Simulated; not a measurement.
Theory: DFT PBE, scalar-relativistic, plane waves, PAW. All cells share a 420 eV cutoff and Γ-centred k meshes spaced at most about 0.3 Å⁻¹ (about 0.25 or finer for metals, 2π included). Spin is collinear in cells that carry moments; the others ran without spin or lost their moments.

All energies are static (0 K, no zero-point motion).

Question: Which of these relaxed structures of Ti2Te2S is the lowest in energy?
A.
(no moments)
```cif
data_structure
_symmetry_space_group_name_H-M 'R-3m:H'
_symmetry_Int_Tables_number 166
_cell_length_a 3.5683
_cell_length_b 3.5683
_cell_length_c 32.3340
_cell_angle_alpha 90.000
_cell_angle_beta 90.000
_cell_angle_gamma 120.000
_cell_volume 356.55
loop_
_atom_site_label
_atom_site_type_symbol
_atom_site_symmetry_multiplicity
_atom_site_Wyckoff_symbol
_atom_site_fract_x
_atom_site_fract_y
_atom_site_fract_z
_atom_site_occupancy
Ti1 Ti 6 c 0.66667 0.33333 0.95775 1
Te1 Te 6 c 0.33333 0.66667 0.76754 1
S1 S 3 a 0.00000 0.00000 0.00000 1
```

B.
(parallel moments up to 0.4 μB)
```cif
data_structure
_symmetry_space_group_name_H-M 'Immm'
_symmetry_Int_Tables_number 71
_cell_length_a 3.6156
_cell_length_b 5.6079
_cell_length_c 11.6266
_cell_angle_alpha 90.000
_cell_angle_beta 90.000
_cell_angle_gamma 90.000
_cell_volume 235.74
loop_
_atom_site_label
_atom_site_type_symbol
_atom_site_symmetry_multiplicity
_atom_site_Wyckoff_symbol
_atom_site_fract_x
_atom_site_fract_y
_atom_site_fract_z
_atom_site_occupancy
Ti1 Ti 4 i 0.50000 0.50000 0.86548 1
Te1 Te 4 j 0.50000 0.00000 0.82420 1
S1 S 2 d 0.00000 0.50000 0.00000 1
```

C.
(no moments)
```cif
data_structure
_symmetry_space_group_name_H-M 'R-3m:H'
_symmetry_Int_Tables_number 166
_cell_length_a 3.6184
_cell_length_b 3.6184
_cell_length_c 31.3385
_cell_angle_alpha 90.000
_cell_angle_beta 90.000
_cell_angle_gamma 120.000
_cell_volume 355.33
loop_
_atom_site_label
_atom_site_type_symbol
_atom_site_symmetry_multiplicity
_atom_site_Wyckoff_symbol
_atom_site_fract_x
_atom_site_fract_y
_atom_site_fract_z
_atom_site_occupancy
Ti1 Ti 6 c 0.33333 0.66667 0.04053 1
Te1 Te 6 c 0.66667 0.33333 0.10015 1
S1 S 3 a 0.00000 0.00000 0.00000 1
```

Answer: C. The next of these, A, lies 91 meV/atom higher. Forms: C R-3m; A R-3m; B Immm. Counting S or Te atoms around Ti (for each partner element, those within 1.25 times its shortest distance or 1.15 times the sum of covalent radii, where it is the nearest in units of that sum or under 1.3): C has Ti 6; A has Ti 6; B has Ti 6. All come from invented guesses.

Weakly bound directions are ill-defined at this level, which has no dispersion term (R-3m at 23.7 Å³/atom, R-3m at 23.8 Å³/atom), and this can change margins and order among such cells. These runs have no spin–orbit coupling, which can matter for Te. Another magnetic order may lie lower. Cells relaxed within their symmetry can be saddle points. Some types were kept out of the candidates beforehand, so the set may lack a known form.
